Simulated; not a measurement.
Computed with an electronic-structure code, DFT PBE, scalar-relativistic, plane waves, PAW. All cells share a 420 eV cutoff and Γ-centred k meshes spaced at most about 0.3 Å⁻¹ (2π included). No spin polarisation in the final relaxations.

Temperature and zero-point effects are left out. All come from trial cells, and lower structures may exist.

Question: Order these relaxed structures of Mg3CdTe4 by energy, lowest first, with the energy over the lowest of them.
A.

```cif
data_structure
_symmetry_space_group_name_H-M 'P-43m'
_symmetry_Int_Tables_number 215
_cell_length_a 6.5360
_cell_length_b 6.5360
_cell_length_c 6.5360
_cell_angle_alpha 90.000
_cell_angle_beta 90.000
_cell_angle_gamma 90.000
_cell_volume 279.21
loop_
_atom_site_label
_atom_site_type_symbol
_atom_site_symmetry_multiplicity
_atom_site_Wyckoff_symbol
_atom_site_fract_x
_atom_site_fract_y
_atom_site_fract_z
_atom_site_occupancy
Mg1 Mg 3 d 0.00000 0.00000 0.50000 1
Cd1 Cd 1 b 0.50000 0.50000 0.50000 1
Te1 Te 4 e 0.75313 0.75313 0.75313 1
```

B.

```cif
data_structure
_symmetry_space_group_name_H-M 'P-3m1'
_symmetry_Int_Tables_number 164
_cell_length_a 4.2681
_cell_length_b 4.2681
_cell_length_c 13.8543
_cell_angle_alpha 90.000
_cell_angle_beta 90.000
_cell_angle_gamma 120.000
_cell_volume 218.56
loop_
_atom_site_label
_atom_site_type_symbol
_atom_site_symmetry_multiplicity
_atom_site_Wyckoff_symbol
_atom_site_fract_x
_atom_site_fract_y
_atom_site_fract_z
_atom_site_occupancy
Mg1 Mg 1 b 0.00000 0.00000 0.50000 1
Mg2 Mg 2 c 0.00000 0.00000 0.74779 1
Cd1 Cd 1 a 0.00000 0.00000 0.00000 1
Te1 Te 2 d 0.33333 0.66667 0.86979 1
Te2 Te 2 d 0.33333 0.66667 0.37641 1
```

Answer: A (0 meV/atom), B (92 meV/atom). Forms: A Mg and Cd ordered on zinc blende sites, P-43m; B Mg and Cd ordered on nickel arsenide sites, P-3m1. Counting Te atoms around Cd and Mg (those within 1.25 times the shortest such distance or 1.15 times the sum of covalent radii, 1.27 where that leaves under three): A has Mg 4, Cd 4; B has Mg 6, Cd 6.

These runs have no spin–orbit coupling, which can matter for Te. Cells relaxed within their symmetry can be saddle points. Some types were kept out of the candidates beforehand, so the set may lack a known form.

Timing: of two of the runs behind this (PBE cell relaxation; inputs of 8 atoms), the shorter took 2.4 min of wall time and the longer 11 min, on one thread of Intel Xeon at 2.5 GHz (Skylake/Cascade Lake). Launch command: `dft run input.yaml --threads 1 --pin off --max-ram 2560MiB --backend cpu --events-out ev --progress --plain --runs-dir out`. The hosts were shared, and the program was a development build.
